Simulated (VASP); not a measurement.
# SnSe: the band gap up a ladder of functionals, part 2 of 3

Aim: compute the gap of SnSe from the cheapest level upwards and hold each value against experiment. LASPH is on for some levels and off for others; the table marks which. The start is a cell from a database of measured crystal structures.

VASP 6.6.1, plane waves and PAW; the level of theory is named at each step.

So far, least gap on mesh and path (eV): step 2 (bands, level LDA, k 2×4×3) 0.478; step 3 (bands, level PBEsol, k 2×4×3) 0.487; step 4 (bands, level PBE, k 2×4×3) 0.548; step 5 (bands, level r2SCAN, k 2×4×3) 0.840; step 6 (bands, level TB-mBJ, k 2×4×3) 0.938.

The database entry behind the starting cell differs from later determinations by our own check (a about 1 % short), so it need not match the best structure at ambient conditions.

## (7) Bands with LAK, k 2×4×3

This step: LAK; plane waves and PAW (Sn_d, Se) (VASP 6.6.1).

LAK is a meta-GGA built to open gaps without exact exchange.

The input, INCAR:

```
SYSTEM = SnSe
PREC = Accurate
ENCUT = 400
EDIFF = 1E-06
NELM = 100
ISMEAR = 0
SIGMA = 0.02
LREAL = .FALSE.
ALGO = Normal
METAGGA = LAK
LASPH = .TRUE.
NBANDS = 61
LORBIT = 11
LWAVE = .FALSE.
LCHARG = .FALSE.
KPAR = 2
NCORE = 4
```

The input, POSCAR:

```
SnSe
1.0
   11.3700000000      0.0000000000      0.0000000000
    0.0000000000      4.1860000000      0.0000000000
    0.0000000000      0.0000000000      4.4390000000
Sn Se
4 4
Direct
    0.1187000000      0.2500000000      0.0988000000
    0.3813000000      0.7500000000      0.5988000000
    0.6187000000      0.2500000000      0.4012000000
    0.8813000000      0.7500000000      0.9012000000
    0.8555000000      0.2500000000      0.4828000000
    0.6445000000      0.7500000000      0.9828000000
    0.3555000000      0.2500000000      0.0172000000
    0.1445000000      0.7500000000      0.5172000000
```

The input, KPOINTS:

```
Automatic mesh
0
Gamma
2 4 3
0 0 0
```

The input, KPOINTS_OPT:

```
Line mode
12
Line-mode
Reciprocal
  0.00000000   0.00000000   0.00000000 GAMMA
  0.00000000   0.50000000   0.00000000 X

  0.00000000   0.50000000   0.00000000 X
  0.00000000   0.50000000   0.50000000 S

  0.00000000   0.50000000   0.50000000 S
  0.00000000   0.00000000   0.50000000 Y

  0.00000000   0.00000000   0.50000000 Y
  0.00000000   0.00000000   0.00000000 GAMMA

  0.00000000   0.00000000   0.00000000 GAMMA
  0.50000000   0.00000000   0.00000000 Z

  0.50000000   0.00000000   0.00000000 Z
  0.50000000   0.50000000   0.00000000 U

  0.50000000   0.50000000   0.00000000 U
  0.50000000   0.50000000   0.50000000 R

  0.50000000   0.50000000   0.50000000 R
  0.50000000   0.00000000   0.50000000 T

  0.50000000   0.00000000   0.50000000 T
  0.50000000   0.00000000   0.00000000 Z

  0.00000000   0.00000000   0.50000000 Y
  0.50000000   0.00000000   0.50000000 T

  0.50000000   0.50000000   0.00000000 U
  0.00000000   0.50000000   0.00000000 X

  0.00000000   0.50000000   0.50000000 S
  0.50000000   0.50000000   0.50000000 R
```

Potentials, in the order of the species: Sn_d and Se (PBE family, release 64).

Run with:

```
$ mpirun -np 8 vasp_std
```

Wall time 2.5 min (8 MPI ranks of Intel Xeon 6975P-C (Granite Rapids), shared host); peak memory 1.6 GiB.

At this level the cell is under a pressure of 5.5 GPa, so at these settings it is away from equilibrium.

Electronic bands along the path, in eV, zero at the valence-band top; v1 is the highest filled band, c1 the lowest empty one:

```
          point     v4     v3     v2     v1    c1    c2    c3    c4
              Γ  -1.86  -1.16  -0.82  -0.60  1.15  3.41  3.54  3.55
0.45 of the way  -1.68  -0.85  -0.80  -0.33  1.57  1.63  2.88  3.02
              X  -0.99  -0.99  -0.85  -0.85  1.48  1.48  1.97  1.97
0.55 of the way  -2.28  -2.28  -1.08  -1.08  1.97  1.97  3.49  3.50
              S  -2.43  -2.43  -1.58  -1.58  3.21  3.21  3.49  3.49
0.55 of the way  -1.43  -1.43  -0.89  -0.89  1.90  1.90  3.08  3.08
              Y  -0.73  -0.73  -0.17  -0.17  1.65  1.65  1.84  1.84
0.55 of the way  -1.29  -1.23  -0.62  -0.35  1.47  2.03  2.52  2.74
              Γ  -1.86  -1.16  -0.82  -0.60  1.15  3.41  3.54  3.55
0.55 of the way  -1.95  -1.83  -0.76  -0.61  2.04  3.21  3.31  3.64
              Z  -2.15  -2.15  -0.67  -0.67  3.09  3.09  3.23  3.23
0.55 of the way  -1.64  -1.64  -0.50  -0.50  1.85  1.85  2.74  2.74
              U  -1.04  -1.04  -1.04  -1.04  1.93  1.93  1.93  1.93
0.45 of the way  -1.53  -1.53  -1.53  -1.53  2.72  2.72  2.72  2.72
              R  -1.67  -1.67  -1.67  -1.67  3.01  3.01  3.01  3.01
0.45 of the way  -1.88  -1.88  -1.32  -1.32  2.85  2.85  3.69  3.69
              T  -0.58  -0.58  -0.16  -0.16  1.60  1.60  1.90  1.90
0.55 of the way  -1.28  -1.28  -0.74  -0.74  2.51  2.51  2.89  2.89
              Z  -2.15  -2.15  -0.67  -0.67  3.09  3.09  3.23  3.23
      jump to Y  -0.73  -0.73  -0.17  -0.17  1.65  1.65  1.84  1.84
0.55 of the way  -0.63  -0.63  -0.15  -0.15  1.58  1.58  1.87  1.87
              T  -0.58  -0.58  -0.16  -0.16  1.60  1.60  1.90  1.90
      jump to U  -1.04  -1.04  -1.04  -1.04  1.93  1.93  1.93  1.93
0.45 of the way  -1.06  -1.06  -0.93  -0.93  1.65  1.65  2.05  2.05
              X  -0.99  -0.99  -0.85  -0.85  1.48  1.48  1.97  1.97
      jump to S  -2.43  -2.43  -1.58  -1.58  3.21  3.21  3.49  3.49
```

Of the projections kept (Sn, Se), the largest for each band there; the rest of the weight can lie on other orbitals:

```
point       v4       v3       v2       v1       c1       c2       c3       c4
    Γ  Se 0.83  Se 0.52  Se 0.71  Se 0.67  Sn 0.86  Sn 0.73  Sn 0.62  Sn 0.64
    X  Sn 0.55  Sn 0.55  Sn 0.51  Sn 0.51  Sn 0.71  Sn 0.71  Sn 0.64  Sn 0.64
    S  Se 0.54  Se 0.54  Se 0.65  Se 0.65  Sn 0.64  Sn 0.64  Sn 0.51  Sn 0.51
    Y  Se 0.56  Se 0.56  Sn 0.57  Sn 0.57  Sn 0.75  Sn 0.75  Sn 0.83  Sn 0.83
    Γ  Se 0.83  Se 0.52  Se 0.71  Se 0.67  Sn 0.86  Sn 0.73  Sn 0.62  Sn 0.64
    Z  Se 0.80  Se 0.80  Se 0.71  Se 0.71  Sn 0.64  Sn 0.64  Sn 0.72  Sn 0.72
```

The gap is 1.09 eV, indirect. Against LDA that is +0.62 eV; this run took 3.1 times the core time.

## (8) Starting orbitals for the hybrid

This step: PBE; plane waves and PAW (Sn_d, Se) (VASP 6.6.1).

A hybrid converges badly from random orbitals, so a cheap semilocal run writes a WAVECAR on the same mesh first.

The input, INCAR:

```
SYSTEM = SnSe
PREC = Accurate
ENCUT = 400
EDIFF = 1E-05
NELM = 100
ISMEAR = 0
SIGMA = 0.02
LREAL = .FALSE.
ALGO = Normal
GGA = PE
NBANDS = 49
LORBIT = 11
LWAVE = .TRUE.
LCHARG = .FALSE.
KPAR = 2
NCORE = 4
```

POSCAR is that of step 7.

KPOINTS is that of step 7.

Run with:

```
$ mpirun -np 8 vasp_std
```

Wall time 5.4 s (8 MPI ranks); peak memory 1.3 GiB.

The gap is read on the k-mesh alone, so it is an upper bound where the band edges lie off the mesh.

A gap read on the k-mesh alone can miss the band edges.

This step gave:

| Quantity | Value |
| --- | --- |
| SCF cycles | 13 |
| bands | 49 |
| free energy (TOTEN) | -32.78 eV |
| Fermi energy | 5.663 eV |
| pressure | 2.634 GPa |
| conduction bottom at k | 0, 0, 0 |
| least direct gap at k | 0, 0, 0.3333 |
| gap on the k-mesh | 0.7389 eV |
| least direct gap on the k-mesh | 0.8860 eV |

Force by atom:

```
atom  x (eV/Å)  y (eV/Å)  z (eV/Å)   size
 Sn1    -0.220     0.000    -0.004  0.220
 Sn2     0.220     0.000    -0.004  0.220
 Sn3    -0.220     0.000     0.004  0.220
 Sn4     0.220     0.000     0.004  0.220
 Se5     0.332     0.000     0.016  0.333
 Se6    -0.332     0.000     0.016  0.333
 Se7     0.332     0.000    -0.016  0.333
 Se8    -0.332     0.000    -0.016  0.333
```

## (9) Bands with HSE06, k 2×4×3

This step: HSE06; plane waves and PAW (Sn_d, Se) (VASP 6.6.1).

HSE06 mixes in a quarter of exact exchange at short range, at far higher cost; in semiconductors this cures much of the gap error, while metals seldom gain.

The input, INCAR:

```
SYSTEM = SnSe
PREC = Accurate
ENCUT = 400
EDIFF = 1E-06
NELM = 100
ISMEAR = 0
SIGMA = 0.02
LREAL = .FALSE.
ALGO = Normal
LHFCALC = .TRUE.
AEXX = 0.25
GGA = PE
HFSCREEN = 0.2
LASPH = .TRUE.
NBANDS = 49
PRECFOCK = Fast
LORBIT = 11
LWAVE = .FALSE.
LCHARG = .FALSE.
KPAR = 2
```

POSCAR is that of step 8.

KPOINTS is that of step 8.

Edit KPOINTS_OPT of step 7 so:

```diff
@@ -1,3 +1,3 @@
 Line mode
-12
+6
 Line-mode
```

The WAVECAR or CHGCAR of an earlier step is read.

Run with:

```
$ mpirun -np 8 vasp_std
```

The job ended after 25 min (8 MPI ranks; peak memory 3.1 GiB; 3.3 h of CPU time).

The k-mesh is coarse for exact exchange; levels may shift by about 0.1 eV on a finer one.

Electronic bands along the path, in eV, zero at the valence-band top; v1 is the highest filled band, c1 the lowest empty one:

```
          point     v4     v3     v2     v1    c1    c2    c3    c4
              Γ  -1.84  -1.24  -0.85  -0.63  1.20  3.49  3.56  3.57
0.40 of the way  -1.78  -0.84  -0.82  -0.49  1.54  1.94  3.23  3.44
              X  -1.07  -1.07  -0.88  -0.88  1.46  1.46  1.96  1.96
0.40 of the way  -1.99  -1.99  -0.82  -0.82  1.50  1.50  2.96  2.96
              S  -2.60  -2.60  -1.68  -1.68  3.37  3.37  3.69  3.69
0.40 of the way  -2.04  -2.04  -1.23  -1.23  2.28  2.28  4.07  4.07
              Y  -0.83  -0.83  -0.21  -0.21  1.66  1.66  2.04  2.04
0.40 of the way  -1.42  -0.75  -0.70  -0.05  1.50  1.84  2.22  2.31
              Γ  -1.84  -1.24  -0.85  -0.63  1.20  3.49  3.56  3.57
0.60 of the way  -2.07  -1.96  -0.77  -0.64  2.31  3.18  3.27  3.81
              Z  -2.16  -2.16  -0.69  -0.69  3.12  3.12  3.37  3.37
0.40 of the way  -1.85  -1.85  -0.57  -0.57  2.51  2.51  3.29  3.29
              U  -1.11  -1.11  -1.11  -1.11  1.96  1.96  1.96  1.96
0.40 of the way  -1.52  -1.52  -1.52  -1.52  2.60  2.60  2.60  2.60
              R  -1.74  -1.74  -1.74  -1.74  3.08  3.08  3.08  3.08
0.40 of the way  -2.00  -2.00  -1.48  -1.48  2.97  2.97  3.88  3.88
              T  -0.60  -0.60  -0.21  -0.21  1.63  1.63  2.11  2.11
0.40 of the way  -1.22  -1.22  -0.53  -0.53  2.17  2.17  2.68  2.68
              Z  -2.16  -2.16  -0.69  -0.69  3.12  3.12  3.37  3.37
      jump to Y  -0.83  -0.83  -0.21  -0.21  1.66  1.66  2.04  2.04
0.60 of the way  -0.66  -0.66  -0.20  -0.20  1.59  1.59  2.09  2.09
              T  -0.60  -0.60  -0.21  -0.21  1.63  1.63  2.11  2.11
      jump to U  -1.11  -1.11  -1.11  -1.11  1.96  1.96  1.96  1.96
0.40 of the way  -1.16  -1.16  -0.99  -0.99  1.69  1.69  2.09  2.09
              X  -1.07  -1.07  -0.88  -0.88  1.46  1.46  1.96  1.96
      jump to S  -2.60  -2.60  -1.68  -1.68  3.37  3.37  3.69  3.69
```

Of the projections kept (Sn, Se), the largest for each band there; the rest of the weight can lie on other orbitals:

```
point       v4       v3       v2       v1       c1       c2       c3       c4
    Γ  Se 0.84  Se 0.53  Se 0.72  Se 0.68  Sn 0.86  Sn 0.71  Sn 0.62  Sn 0.60
    X  Sn 0.52  Sn 0.52  Sn 0.51  Sn 0.51  Sn 0.70  Sn 0.70  Sn 0.62  Sn 0.62
    S  Se 0.54  Se 0.54  Se 0.65  Se 0.65  Sn 0.64  Sn 0.64  Sn 0.50  Sn 0.50
    Y  Se 0.53  Se 0.53  Sn 0.57  Sn 0.57  Sn 0.73  Sn 0.73  Sn 0.84  Sn 0.84
    Γ  Se 0.84  Se 0.53  Se 0.72  Se 0.68  Sn 0.86  Sn 0.71  Sn 0.62  Sn 0.60
    Z  Se 0.81  Se 0.81  Se 0.71  Se 0.71  Sn 0.63  Sn 0.63  Sn 0.69  Sn 0.69
```

The gap is 1.04 eV, indirect. Against LDA that is +0.56 eV; this run took 32 times the core time, on fewer points of the path.

## (10) Bands with HSEsol, k 2×4×3

This step: HSEsol; plane waves and PAW (Sn_d, Se) (VASP 6.6.1).

HSEsol is the screened hybrid built on PBEsol.

Edit INCAR of step 9 so:

```diff
@@ -11,3 +11,3 @@
 AEXX = 0.25
-GGA = PE
+GGA = PS
 HFSCREEN = 0.2
```

POSCAR is that of step 9.

KPOINTS is that of step 9.

KPOINTS_OPT is that of step 9.

Run with:

```
$ mpirun -np 8 vasp_std
```

Wall time 25 min (8 MPI ranks); peak memory 3.1 GiB.

Electronic bands along the path, in eV, zero at the valence-band top; v1 is the highest filled band, c1 the lowest empty one:

```
          point     v4     v3     v2     v1    c1    c2    c3    c4
              Γ  -1.82  -1.25  -0.84  -0.63  1.16  3.45  3.52  3.53
0.40 of the way  -1.77  -0.83  -0.82  -0.50  1.50  1.91  3.20  3.41
              X  -1.08  -1.08  -0.88  -0.88  1.42  1.42  1.92  1.92
0.40 of the way  -1.98  -1.98  -0.82  -0.82  1.46  1.46  2.93  2.93
              S  -2.60  -2.60  -1.68  -1.68  3.34  3.34  3.67  3.67
0.40 of the way  -2.04  -2.04  -1.23  -1.23  2.25  2.25  4.05  4.05
              Y  -0.85  -0.85  -0.23  -0.23  1.62  1.62  2.01  2.01
0.40 of the way  -1.42  -0.76  -0.70  -0.05  1.44  1.80  2.18  2.28
              Γ  -1.82  -1.25  -0.84  -0.63  1.16  3.45  3.52  3.53
0.60 of the way  -2.08  -1.95  -0.76  -0.64  2.28  3.13  3.23  3.78
              Z  -2.14  -2.14  -0.68  -0.68  3.08  3.08  3.34  3.34
0.40 of the way  -1.85  -1.85  -0.56  -0.56  2.48  2.48  3.26  3.26
              U  -1.11  -1.11  -1.11  -1.11  1.92  1.92  1.92  1.92
0.40 of the way  -1.53  -1.53  -1.53  -1.53  2.57  2.57  2.57  2.57
              R  -1.73  -1.73  -1.73  -1.73  3.05  3.05  3.05  3.05
0.40 of the way  -2.00  -2.00  -1.48  -1.48  2.94  2.94  3.85  3.85
              T  -0.60  -0.60  -0.23  -0.23  1.59  1.59  2.08  2.08
0.40 of the way  -1.24  -1.24  -0.53  -0.53  2.13  2.13  2.66  2.66
              Z  -2.14  -2.14  -0.68  -0.68  3.08  3.08  3.34  3.34
      jump to Y  -0.85  -0.85  -0.23  -0.23  1.62  1.62  2.01  2.01
0.60 of the way  -0.67  -0.67  -0.21  -0.21  1.55  1.55  2.06  2.06
              T  -0.60  -0.60  -0.23  -0.23  1.59  1.59  2.08  2.08
      jump to U  -1.11  -1.11  -1.11  -1.11  1.92  1.92  1.92  1.92
0.40 of the way  -1.17  -1.17  -0.99  -0.99  1.65  1.65  2.05  2.05
              X  -1.08  -1.08  -0.88  -0.88  1.42  1.42  1.92  1.92
      jump to S  -2.60  -2.60  -1.68  -1.68  3.34  3.34  3.67  3.67
```

Of the projections kept (Sn, Se), the largest for each band there; the rest of the weight can lie on other orbitals:

```
point       v4       v3       v2       v1       c1       c2       c3       c4
    Γ  Se 0.84  Se 0.53  Se 0.72  Se 0.68  Sn 0.86  Sn 0.71  Sn 0.62  Sn 0.59
    X  Sn 0.52  Sn 0.52  Sn 0.51  Sn 0.51  Sn 0.70  Sn 0.70  Sn 0.62  Sn 0.62
    S  Se 0.54  Se 0.54  Se 0.65  Se 0.65  Sn 0.64  Sn 0.64  Se 0.51  Se 0.51
    Y  Se 0.52  Se 0.52  Sn 0.56  Sn 0.56  Sn 0.72  Sn 0.72  Sn 0.84  Sn 0.84
    Γ  Se 0.84  Se 0.53  Se 0.72  Se 0.68  Sn 0.86  Sn 0.71  Sn 0.62  Sn 0.59
    Z  Se 0.81  Se 0.81  Se 0.72  Se 0.72  Sn 0.64  Sn 0.64  Sn 0.69  Sn 0.69
```

The gap is 0.99 eV, indirect. Against LDA that is +0.51 eV; this run took 32 times the core time, on fewer points of the path.

## (11) Bands with r2SCANh, k 2×4×3

This step: r2SCANh; plane waves and PAW (Sn_d, Se) (VASP 6.6.1).

r2SCANh replaces a tenth of the r2SCAN exchange by exact exchange.

Edit INCAR of step 10 so:

```diff
@@ -10,5 +10,4 @@
 LHFCALC = .TRUE.
-AEXX = 0.25
-GGA = PS
-HFSCREEN = 0.2
+AEXX = 0.1
+METAGGA = R2SCAN
 LASPH = .TRUE.
@@ -16,2 +15,3 @@
 PRECFOCK = Fast
+HFRCUT = -1
 LORBIT = 11
```

POSCAR is that of step 10.

KPOINTS is that of step 10.

KPOINTS_OPT is that of step 10.

Run with:

```
$ mpirun -np 8 vasp_std
```

It took 23 min on 8 MPI ranks; peak memory 2.6 GiB.

The k-mesh is coarse for unscreened exact exchange, which converges slowly with it.

The electronic bands at the labelled points (eV, zero at the valence-band top; v1 is the highest filled band, c1 the lowest empty one):

```
          point     v4     v3     v2     v1    c1    c2    c3    c4
              Γ  -1.81  -1.19  -0.83  -0.61  1.37  3.65  3.79  3.81
0.40 of the way  -1.75  -0.83  -0.80  -0.49  1.71  2.14  3.37  3.57
              X  -1.05  -1.05  -0.87  -0.87  1.68  1.68  2.18  2.18
0.40 of the way  -1.92  -1.92  -0.78  -0.78  1.67  1.67  3.10  3.10
              S  -2.52  -2.52  -1.61  -1.61  3.51  3.51  3.82  3.82
0.40 of the way  -1.98  -1.98  -1.18  -1.18  2.44  2.44  4.18  4.18
              Y  -0.76  -0.76  -0.14  -0.14  1.80  1.80  2.16  2.16
0.40 of the way  -1.38  -0.74  -0.67  -0.05  1.71  2.01  2.40  2.42
              Γ  -1.81  -1.19  -0.83  -0.61  1.37  3.65  3.79  3.81
0.60 of the way  -2.00  -1.93  -0.75  -0.62  2.46  3.41  3.51  3.95
              Z  -2.12  -2.12  -0.67  -0.67  3.34  3.34  3.52  3.52
0.40 of the way  -1.81  -1.81  -0.56  -0.56  2.69  2.69  3.44  3.44
              U  -1.09  -1.09  -1.09  -1.09  2.17  2.17  2.17  2.17
0.40 of the way  -1.46  -1.46  -1.46  -1.46  2.74  2.74  2.74  2.74
              R  -1.68  -1.68  -1.68  -1.68  3.27  3.27  3.27  3.27
0.40 of the way  -1.93  -1.93  -1.43  -1.43  3.12  3.12  4.06  4.06
              T  -0.54  -0.54  -0.14  -0.14  1.77  1.77  2.22  2.22
0.40 of the way  -1.18  -1.18  -0.52  -0.52  2.37  2.37  2.79  2.79
              Z  -2.12  -2.12  -0.67  -0.67  3.34  3.34  3.52  3.52
      jump to Y  -0.76  -0.76  -0.14  -0.14  1.80  1.80  2.16  2.16
0.60 of the way  -0.60  -0.60  -0.13  -0.13  1.73  1.73  2.20  2.20
              T  -0.54  -0.54  -0.14  -0.14  1.77  1.77  2.22  2.22
      jump to U  -1.09  -1.09  -1.09  -1.09  2.17  2.17  2.17  2.17
0.40 of the way  -1.14  -1.14  -0.98  -0.98  1.91  1.91  2.30  2.30
              X  -1.05  -1.05  -0.87  -0.87  1.68  1.68  2.18  2.18
      jump to S  -2.52  -2.52  -1.61  -1.61  3.51  3.51  3.82  3.82
```

Of the projections kept (Sn, Se), the largest for each band there; the rest of the weight can lie on other orbitals:

```
point       v4       v3       v2       v1       c1       c2       c3       c4
    Γ  Se 0.83  Se 0.53  Se 0.72  Se 0.68  Sn 0.86  Sn 0.71  Sn 0.63  Sn 0.61
    X  Sn 0.52  Sn 0.52  Sn 0.51  Sn 0.51  Sn 0.71  Sn 0.71  Sn 0.62  Sn 0.62
    S  Se 0.54  Se 0.54  Se 0.65  Se 0.65  Sn 0.64  Sn 0.64  Sn 0.50  Sn 0.50
    Y  Se 0.54  Se 0.54  Sn 0.56  Sn 0.56  Sn 0.74  Sn 0.74  Sn 0.84  Sn 0.84
    Γ  Se 0.83  Se 0.53  Se 0.72  Se 0.68  Sn 0.86  Sn 0.71  Sn 0.63  Sn 0.61
    Z  Se 0.81  Se 0.81  Se 0.72  Se 0.72  Sn 0.63  Sn 0.63  Sn 0.71  Sn 0.71
```

The gap is 1.25 eV, indirect. Against LDA that is +0.77 eV; this run took 29 times the core time, on fewer points of the path.

## (12) Bands with PBE + SOC

This step: PBE, spin-orbit coupling; plane waves and PAW (Sn_d, Se) (VASP 6.6.1).

Spin-orbit coupling needs spinors and the noncollinear program, where each band holds one electron.

The input, INCAR:

```
SYSTEM = SnSe
PREC = Accurate
ENCUT = 400
EDIFF = 1E-06
NELM = 100
ISMEAR = 0
SIGMA = 0.02
LREAL = .FALSE.
ALGO = Normal
GGA = PE
LNONCOLLINEAR = .TRUE.
MAGMOM = 0 0 0 0 0 0 0 0 0 0 0 0 0 0 0 0 0 0 0 0 0 0 0 0
NBANDS = 98
GGA_COMPAT = .FALSE.
LASPH = .TRUE.
LSORBIT = .TRUE.
LORBIT = 11
LWAVE = .FALSE.
LCHARG = .FALSE.
KPAR = 4
NCORE = 2
```

POSCAR is that of step 11.

The input, KPOINTS:

```
Automatic mesh
0
Gamma
2 4 4
0 0 0
```

Edit KPOINTS_OPT of step 11 so:

```diff
@@ -1,3 +1,3 @@
 Line mode
-6
+12
 Line-mode
```

Run with:

```
$ mpirun -np 8 vasp_ncl
```

Elapsed: 3.9 min, on 8 MPI ranks; peak memory 4.3 GiB.

LASPH is switched on together with spin-orbit coupling, so the change from the scalar run holds both. At this level the cell is under a pressure of 2.7 GPa, so at these settings it is away from equilibrium.

The electronic bands at the labelled points (eV, zero at the valence-band top; v1 is the highest filled band, c1 the lowest empty one):

```
          point     v4     v3     v2     v1    c1    c2    c3    c4
              Γ  -0.68  -0.68  -0.51  -0.51  0.73  0.73  2.81  2.81
0.45 of the way  -0.70  -0.70  -0.34  -0.34  1.01  1.01  1.27  1.27
              X  -0.78  -0.78  -0.78  -0.78  0.98  0.98  0.98  0.98
0.55 of the way  -1.04  -1.04  -0.91  -0.91  1.42  1.42  1.58  1.58
              S  -1.45  -1.45  -1.45  -1.45  2.73  2.73  2.73  2.73
0.55 of the way  -0.87  -0.87  -0.72  -0.72  1.32  1.32  1.48  1.48
              Y  -0.30  -0.30  -0.30  -0.30  1.16  1.16  1.16  1.16
0.55 of the way  -0.58  -0.58  -0.33  -0.33  0.98  0.98  1.53  1.53
              Γ  -0.68  -0.68  -0.51  -0.51  0.73  0.73  2.81  2.81
0.55 of the way  -0.63  -0.63  -0.51  -0.51  1.64  1.64  2.63  2.63
              Z  -0.55  -0.55  -0.55  -0.55  2.55  2.55  2.55  2.55
0.55 of the way  -0.46  -0.46  -0.44  -0.44  1.40  1.40  1.41  1.41
              U  -1.00  -1.00  -1.00  -1.00  1.41  1.41  1.41  1.41
0.45 of the way  -1.41  -1.41  -1.38  -1.38  2.18  2.18  2.24  2.24
              R  -1.47  -1.47  -1.47  -1.47  2.47  2.47  2.47  2.47
0.45 of the way  -1.22  -1.22  -1.22  -1.22  2.39  2.39  2.39  2.39
              T  -0.28  -0.28  -0.28  -0.28  1.16  1.16  1.16  1.16
0.55 of the way  -0.62  -0.62  -0.62  -0.62  1.98  1.98  1.98  1.98
              Z  -0.55  -0.55  -0.55  -0.55  2.55  2.55  2.55  2.55
      jump to Y  -0.30  -0.30  -0.30  -0.30  1.16  1.16  1.16  1.16
0.55 of the way  -0.27  -0.27  -0.27  -0.27  1.10  1.10  1.10  1.10
              T  -0.28  -0.28  -0.28  -0.28  1.16  1.16  1.16  1.16
      jump to U  -1.00  -1.00  -1.00  -1.00  1.41  1.41  1.41  1.41
0.45 of the way  -0.89  -0.89  -0.89  -0.89  1.17  1.17  1.17  1.17
              X  -0.78  -0.78  -0.78  -0.78  0.98  0.98  0.98  0.98
      jump to S  -1.45  -1.45  -1.45  -1.45  2.73  2.73  2.73  2.73
```

Of the projections kept (Sn, Se), the largest for each band there; the rest of the weight can lie on other orbitals:

```
point       v4       v3       v2       v1       c1       c2       c3       c4
    Γ  Se 0.74  Se 0.74  Se 0.70  Se 0.70  Sn 0.86  Sn 0.86  Sn 0.70  Sn 0.70
    X  Se 0.51  Se 0.51  Se 0.51  Se 0.51  Sn 0.69  Sn 0.69  Sn 0.69  Sn 0.69
    S  Se 0.67  Se 0.67  Se 0.67  Se 0.67  Sn 0.62  Sn 0.62  Sn 0.62  Sn 0.62
    Y  Sn 0.53  Sn 0.53  Sn 0.53  Sn 0.53  Sn 0.70  Sn 0.70  Sn 0.70  Sn 0.70
    Γ  Se 0.74  Se 0.74  Se 0.70  Se 0.70  Sn 0.86  Sn 0.86  Sn 0.70  Sn 0.70
    Z  Se 0.74  Se 0.74  Se 0.74  Se 0.74  Sn 0.61  Sn 0.61  Sn 0.61  Sn 0.61
```

The gap is 0.54 eV, indirect. Against PBE that is -0.01 eV, on another mesh; this run took 5.0 times the core time. The gap lies -0.29 eV from the measured 0.83 eV.

(Continued in part 3 of 3.)

[Lines on the potential files, build, host, timing and source positions are cut from VASP's logs without a mark.]

[Logs are printed without paths, hosts, clocks, repeated set-up lines and the standing remarks that a program may print on its own settings, such as how far it seeks lower states.]

[Hosts, paths, dates, database ids (printed as entryN), source tags and the programs' standing remarks are cut or masked in the printed files.]

[A measured line is paired with the nearest computed mode of its activity, which favours agreement.]

[In band tables of VASP the shares of atoms and orbitals are scaled to a sum of 1 inside the atoms' spheres.]
